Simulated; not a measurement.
Mg started in the widest void in zincblende BN, 65 atoms, charge +1

Level of theory: DFT, PBEsol, PAW, plane waves.

Command:

```sh
dft run in.yaml --threads 7 --pin off --max-ram 13300MiB --runs-dir r --events-out ev --progress --plain
```

The input less its lattice and atoms (starting moments on atoms near the defect: 1 μB in all):

```yaml
crystal:
  symmetry: { detect: false }
kpoints:
  mp_grid: { grid: [1, 1, 1], shift: [0.25, 0.25, 0.25] }
hamiltonian:
  xc: pbesol
total_charge: 1
magnetization:
  spin_polarized: true
scf:
  occupations: { method: fermi_dirac, width: 0.01 }
relax:
  f_tol: 0.03
  max_steps: 80
  escape_saddle: false
  adjacent_minimum: "off"
output:
  forces: true
  eigenvalues: true
  populations: true
  charged_corrections: { epsilon: 7.1 }
```

Start:

```xyz
65
Lattice="7.2116 0.0000 0.0000 0.0000 7.2116 0.0000 0.0000 0.0000 7.2116" Properties=species:S:1:pos:R:3 pbc="T T T"
B     0.0087    7.1756    0.0108
B     7.1928    0.0038    3.5856
B     7.2043    3.6209    0.0041
B     7.2017    3.5896    3.6291
B     3.5900    7.1895    0.0387
B     3.5966    7.1968    3.6076
B     3.5897    3.6143    7.2022
B     3.6194    3.6460    3.5766
B     1.8042    1.7917    7.2018
B     1.8074    1.8002    3.5770
B     1.8021    5.3946    0.0008
B     1.8095    5.4224    3.5999
B     5.4140    1.7961    7.1939
B     5.3913    1.8191    3.5946
B     5.3837    5.3964    7.1881
B     5.3924    5.4180    3.6137
B     1.8253    0.0197    1.7768
B     1.7977    0.0167    5.3915
B     1.8128    3.6121    1.7853
B     1.7634    3.5626    5.4031
B     5.4134    7.2000    1.7770
B     5.4074    0.0063    5.3986
B     5.4091    3.6483    1.8152
B     5.3946    3.5739    5.3919
B     7.1872    1.7705    1.8318
B     7.2069    1.7913    5.4472
B     0.0073    5.4078    1.8331
B     7.1997    5.4313    5.4174
B     3.5945    1.7806    1.8266
B     3.6208    1.8172    5.4243
B     3.6398    5.4315    1.7851
B     3.6067    5.4103    5.4250
N     0.8663    0.8763    0.8556
N     0.8868    0.8925    4.5488
N     0.9020    4.5052    0.8876
N     0.8925    4.4987    4.4679
N     4.4862    0.9107    0.9185
N     4.4925    0.8712    4.5169
N     4.5222    4.5042    0.9106
N     4.5261    4.5161    4.5363
N     2.6701    2.7545    0.9370
N     2.7003    2.7110    4.5361
N     2.7151    6.3701    0.9030
N     2.6989    6.3039    4.4812
N     6.2934    2.7102    0.9058
N     6.2667    2.6907    4.5212
N     6.3052    6.3097    0.8951
N     6.2785    6.3370    4.5285
N     2.7063    0.9085    2.7214
N     2.7056    0.9154    6.3392
N     2.6924    4.4965    2.6883
N     2.6873    4.5005    6.2808
N     6.2889    0.8838    2.7237
N     6.2944    0.8979    6.3118
N     6.3174    4.5127    2.7062
N     6.2952    4.5231    6.3331
N     0.8979    2.7224    2.6894
N     0.8586    2.7022    6.3299
N     0.9028    6.3269    2.6842
N     0.9307    6.3133    6.3443
N     4.5177    2.7153    2.7289
N     4.4921    2.7192    6.2973
N     4.5083    6.3247    2.6963
N     4.4964    6.3066    6.2950
Mg    2.6984    2.7130    2.6829
```

Steps:

```csv
step,energy less the first (eV),largest force component (eV/Å)
start,0.000,10.164
1,-5.672,6.087
2,-8.892,1.038
3,-9.144,0.974
4,-9.299,1.813
5,-9.465,1.500
6,-9.675,1.318
7,-9.862,1.361
8,-9.935,0.829
9,-10.028,0.294
10,-10.031,0.260
11,-10.047,0.096
12,-10.047,0.054
13,-10.048,0.012
```

A structure on the way, about -8.89 eV from the start:

```xyz
65
Lattice="7.2116 0.0000 0.0000 0.0000 7.2116 0.0000 0.0000 0.0000 7.2116" Properties=species:S:1:pos:R:3 pbc="T T T"
B     7.2033    0.0046    7.2090
B     7.1744    7.1869    3.6020
B     7.1741    3.6123    7.1851
B     7.1802    3.6286    3.6107
B     3.6004    7.1934    7.1873
B     3.6220    7.1906    3.6196
B     3.6207    3.6373    7.1731
B     3.8010    3.8057    3.6416
B     1.7643    1.7797    7.1755
B     1.6084    1.6361    3.6868
B     1.7930    5.4312    7.1859
B     1.7736    5.4311    3.6180
B     5.4257    1.7992    7.1903
B     5.4281    1.7770    3.6169
B     5.3979    5.4051    7.2083
B     5.4378    5.4407    3.6043
B     1.7748    7.1917    1.7929
B     1.7926    7.1895    5.4356
B     1.6009    3.7818    1.7394
B     1.7607    3.6328    5.4421
B     5.4381    7.1842    1.8042
B     5.3962    0.0052    5.4142
B     5.4203    3.6242    1.7881
B     5.4245    3.6102    5.4330
B     7.1842    1.7852    1.7944
B     7.1742    1.7970    5.4350
B     7.1738    5.4356    1.8040
B     7.2053    5.4045    5.4095
B     3.8193    1.6188    1.7717
B     3.6202    1.7643    5.4475
B     3.6196    5.4277    1.7879
B     3.5987    5.4311    5.4345
N     0.8952    0.9043    0.9066
N     0.8273    0.8401    4.5610
N     0.8287    4.5778    0.8530
N     0.8922    4.5120    4.5063
N     4.5743    0.8404    0.8556
N     4.5052    0.9004    4.5097
N     4.5030    4.5096    0.9015
N     4.5700    4.5775    4.5566
N     2.6880    2.7253    0.8073
N     2.6806    2.6897    4.5941
N     2.7009    6.3143    0.8953
N     2.6994    6.3129    4.5218
N     6.3058    2.7084    0.8958
N     6.3050    2.7067    4.5182
N     6.3062    6.3130    0.9036
N     6.3078    6.3157    4.5104
N     2.7111    0.8223    2.7092
N     2.6985    0.8874    6.3166
N     2.7032    4.5923    2.7048
N     2.6963    4.5273    6.3078
N     6.3092    0.8936    2.7073
N     6.3033    0.9022    6.3151
N     6.3037    4.5221    2.7058
N     6.3030    4.5131    6.3101
N     0.8144    2.7112    2.7075
N     0.8746    2.7076    6.3119
N     0.8860    6.3129    2.7085
N     0.8945    6.3116    6.3117
N     4.5847    2.6972    2.6977
N     4.5152    2.7049    6.3127
N     4.5183    6.3114    2.7076
N     4.5021    6.3124    6.3141
Mg    2.6943    2.7017    2.7102
```

End:

```xyz
65
Lattice="7.2116 0.0000 0.0000 0.0000 7.2116 0.0000 0.0000 0.0000 7.2116" Properties=species:S:1:pos:R:3 pbc="T T T"
B     7.1998    0.0134    0.0029
B     7.2058    7.1929    3.6082
B     7.1579    3.6182    7.1703
B     7.1870    3.6204    3.6125
B     3.5924    0.0043    7.2053
B     3.6319    7.1595    3.6549
B     3.5582    3.6421    7.1711
B     3.6792    3.7022    3.7310
B     1.7611    1.8417    7.1719
B     1.7057    1.7258    3.7269
B     1.7813    5.4547    7.1717
B     1.7829    5.4260    3.6130
B     5.3976    1.8094    7.2044
B     5.4544    1.7709    3.6537
B     5.3876    5.4134    0.0040
B     5.4219    5.4078    3.6102
B     1.7906    7.1967    1.7898
B     1.7963    7.2099    5.4308
B     1.6246    3.7670    1.5973
B     1.7674    3.6347    5.4094
B     5.4306    7.1830    1.8190
B     5.4046    7.2088    5.4318
B     5.4167    3.6112    1.7897
B     5.4045    3.6057    5.4313
B     7.1960    1.7916    1.7921
B     7.1751    1.8125    5.4252
B     7.1680    5.4451    1.7984
B     7.1947    5.4188    5.4061
B     4.0759    1.3235    2.1258
B     3.6104    1.7925    5.4367
B     3.6091    5.4173    1.7942
B     3.5898    5.4393    5.4270
N     0.9023    0.9182    0.9034
N     0.8650    0.8799    4.5483
N     0.7952    4.6115    0.8336
N     0.8863    4.5198    4.4995
N     4.5583    0.8497    0.8557
N     4.5139    0.8919    4.5464
N     4.4882    4.5046    0.9040
N     4.5290    4.5423    4.5499
N     2.5211    2.8823    0.7002
N     2.6973    2.7116    4.5253
N     2.6967    6.3192    0.8960
N     2.6970    6.3079    4.5305
N     6.2984    2.7103    0.8947
N     6.3105    2.7092    4.5281
N     6.3028    6.3159    0.9036
N     6.3052    6.3132    4.5129
N     2.7170    0.7965    2.7635
N     2.6916    0.9181    6.3168
N     2.6902    4.5568    2.6997
N     2.6858    4.5577    6.2740
N     6.3463    0.8879    2.7193
N     6.3004    0.9112    6.3196
N     6.3040    4.5133    2.7046
N     6.2825    4.5219    6.3034
N     0.8496    2.7175    2.6934
N     0.8482    2.7195    6.2729
N     0.8931    6.3136    2.7050
N     0.8848    6.3354    6.3035
N     4.6097    2.6899    2.7621
N     4.4891    2.7153    6.3171
N     4.5191    6.2724    2.7214
N     4.4961    6.3172    6.3208
Mg    2.7771    2.6303    2.4347
```

The run converged.

Time: 77 s of wall time on 7 threads of a Neoverse-V2 processor, on a host shared with other runs; peak host memory 1.2 GiB.

Q: How much energy did the relaxation gain, and which atom moved most?

A: 10.05 eV in 13 steps, from a start with small random displacements (neighbours that lie too close to an added atom are first pushed off); atom 29 (B) moved 0.73 Å, the median atom 0.05 Å (drift of the whole cell removed).

The moment started at 1 μB and ended at 1.0 μB; no other spin state is shown. The program warned that the state may not be the lowest. The one k point has no symmetry partners, which can distort the end along one axis.
